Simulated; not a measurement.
A crystal relaxed with r2SCAN+rVV10 has space group R-3m:H (No. 166) and a = 4.234 Å, c = 29.792 Å.

```json
{"atom": "Bi", "site": "6c", "x": "0.6667", "y": "0.3333", "z": "0.7377"}
{"atom": "Xx", "site": "6c", "x": "0.3333", "y": "0.6667", "z": "0.8784"}
{"atom": "Te", "site": "3a", "x": "0.0000", "y": "0.0000", "z": "0.0000"}
```

With r2SCAN the gap is 0.99 eV and direct, at Γ. With HSE06 the gap is 1.18 eV and direct, at Γ. Meshes: r2SCAN 8×8×8, HSE06 4×4×4.

Problem. Which element is Xx?
A. S
B. O
C. Se

Solution. C. Xx is Se: Bi2Se2Te (tetradymite). Bi is surrounded by 3 Se at 2.87 Å and 3 Te at 3.23 Å; Se is surrounded by 3 Bi at 2.87 Å; Te is surrounded by 6 Bi at 3.23 Å.

(Calculated; spin-unpolarised; the phase may be known or hypothetical.)

Spin-orbit coupling is left out; in compounds of Pb, Bi, Tl or Hg it can lower a gap by up to about 1 eV, split its edges or invert the bands.

Run times: 7 timed runs behind this (inputs of 5 atoms) took 9.5 s to 1.8 min of wall time each (median 47 s), on 2 threads of AMD EPYC 7R13 (Zen 3), plus one NVIDIA H100 GPU for 2 of the runs. The hosts were shared, so the times are rough. The program was a development build.
